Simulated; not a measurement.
Level of theory: DFT PBE, scalar-relativistic, plane waves, PAW. Settings: cutoff 420 eV, Γ-centred meshes spaced at most about 0.3 Å⁻¹, and about 0.25 Å⁻¹ or finer for metals (2π included), Gaussian smearing. No spin polarisation in the final relaxations.

Temperature and zero-point effects are left out.

Two forms of Na3Nb2O were relaxed alike.

A.

```
Na Nb O
1.0
     3.14037    0.00000    0.00000
     0.00000    3.14037    0.00000
     0.00000    0.00000   11.71186
Na Nb O
3 2 1
Direct
  0.50000 0.00000 0.96930
  0.00000 0.50000 0.96930
  0.00000 0.00000 0.42899
  0.50000 0.50000 0.21259
  0.00000 0.00000 0.72241
  0.50000 0.50000 0.69741
```

B.

```
Na Nb O
1.0
     2.71990    0.00000    0.00000
     0.00000    2.71990    0.00000
     0.00000    0.00000   14.96536
Na Nb O
3 2 1
Direct
  0.00000 0.00000 0.91236
  0.00000 0.00000 0.08764
  0.00000 0.00000 0.50000
  0.50000 0.50000 0.30283
  0.50000 0.50000 0.69717
  0.50000 0.50000 0.00000
```

Task: Which is lower in energy, and by how much?

Result: B is lower, by 0.38 eV/atom. A has space group P4mm (No. 99), 19.3 Å³/atom and no gap on its mesh; B has space group P4/mmm (No. 123), 18.5 Å³/atom and no gap. Counting Na or Nb atoms around O (for each partner element, those within 1.25 times its shortest distance or 1.15 times the sum of covalent radii, where it is the nearest in units of that sum or under 1.3), A has O 4 and B has O 8. The denser one is the lower, and pressure would at first widen the difference. Even the lower one lies +0.19 eV/atom against the reference forms of the elements (uncorrected), so neither is stable at this level. In A, Na on a site of symmetry 2mm is surrounded by 4 Na at 2.22 Å, 4 Na at 3.14 Å and 4 Nb at 3.25–3.29 Å; Nb on its first site has 4 Nb at 3.14 Å and 8 Na at 3.25–3.37 Å; around O lie 4 Nb at 2.24 Å, 4 O at 3.14 Å, 4 Na at 3.55 Å and 4 Na at 3.85 Å; 2 more sites not described. In B, Na on a site of symmetry 4mm is surrounded by 4 O at 2.33 Å and 5 Na at 2.62–2.72 Å; Nb is surrounded by 4 Nb at 2.72 Å and 4 Na at 3.52 Å; O is surrounded by 8 Na at 2.33 Å and 4 O at 2.72 Å; 1 more site not described. Both come from invented guesses. A third cell relaxed alike, in Cmmm, lies 50 meV/atom below the lower of the two.

A magnetic state wasn't ruled out in cells without spin, among them P4mm, P4/mmm. Cells relaxed within their symmetry can be saddle points.

Time and hardware: 3 of the runs behind this (PBE cell relaxation; inputs of 6 atoms) needed 3.5 to 4.6 min of wall time each, on one thread of Intel Xeon Platinum 8259CL (Skylake/Cascade Lake). Launch command: `dft run input.yaml --threads 1 --pin off --max-ram 2560MiB --backend cpu --events-out ev --progress --plain --runs-dir out`. The hosts were shared with other jobs. The program was a development build.
